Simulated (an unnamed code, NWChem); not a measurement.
# A small benchmark: dipole moment

8 molecules with oxygen; the dipole moment in D, computed less measured. Shapes, held fixed at every level: PBE0-D4/def2-TZVP. No vibrational averaging. Dipoles are compared by magnitude; molecules under 1 D, whose direction can flip, are left out. Programs: unnamed code, NWChem 7.3.0. Measured values: NIST CCCBDB.

Levels: A = r2SCAN-D4/def2-TZVPP; B = PBE0/def2-SVP; C = B3LYP-D4/def2-TZVPP; D = wB97M-V/def2-TZVPP.

```
                 molecule  measured      A      B      C      D
  HOF (hypofluorous acid)      2.23  -0.30  -0.21  -0.27  -0.27
         C2H2O (ethenone)      1.42  -0.01  -0.07  +0.03  -0.02
SO2F2 (sulfuryl fluoride)      1.12  +0.02  -0.08  +0.01  +0.04
C2H3ClO (acetyl chloride)      2.72  +0.08  -0.01  +0.06  +0.06
          C2H4O (oxirane)      1.89  -0.11  +0.04  -0.02  -0.01
     C2H4O (acetaldehyde)      2.69  +0.08  -0.03  +0.11  +0.11
   C3H4O (cyclopropanone)      2.67  +0.22  +0.02  +0.27  +0.27
          C3H6O (acetone)      2.88  +0.09  -0.01  +0.11  +0.11
```

(1) Which level does best on this set, which worst, and which err to one side?

Answers

(1) 
```csv
level,kind,mean error,mean absolute error,worst case
r2SCAN-D4/def2-TZVPP,meta-GGA,+0.009,0.114,HOF
PBE0/def2-SVP,global hybrid,-0.044,0.059,HOF
B3LYP-D4/def2-TZVPP,global hybrid,+0.037,0.110,HOF
wB97M-V/def2-TZVPP,range-separated hybrid,+0.036,0.111,HOF
```

On this set PBE0/def2-SVP has the smallest mean absolute error and r2SCAN-D4/def2-TZVPP the largest. Without HOF the largest would be that of wB97M-V/def2-TZVPP. PBE0/def2-SVP is too low in 6 of 8; B3LYP-D4/def2-TZVPP is too high in 6 of 8. All levels miss HOF on one side: the cause may be the shape, the tabulated value or an error that the levels share. The levels differ in basis as well as in method. The tabulated value of HOF is in doubt (older tables, estimates, or at odds with other calculations) and kept here. Over the 7 molecules whose values aren't doubted the mean absolute errors are A 0.087; B 0.037; C 0.087; D 0.089. The largest two are near a tie. The set is small.

Wall time of the runs with 3 to 10 atoms in the input: B3LYP-D4/def2-TZVPP single point in the unnamed code (8 runs), 0.41 to 4.8 s each on 2 to 4 threads; r2SCAN-D4/def2-TZVPP single point in the unnamed code (8 runs), 0.71 to 6 s each on 2 to 4 threads; wB97M-V/def2-TZVPP single point in the unnamed code (8 runs), 1 to 13 s each on 2 to 4 threads; PBE0-D4/def2-TZVP vibrational analysis in the unnamed code (8 runs), 3.3 s to 2.3 min each on 2 to 4 threads. They ran on various AMD EPYC, Arm Neoverse and Intel Xeon processors (where recorded). Some hosts were shared, so the times are rough. The unnamed code was a development build.
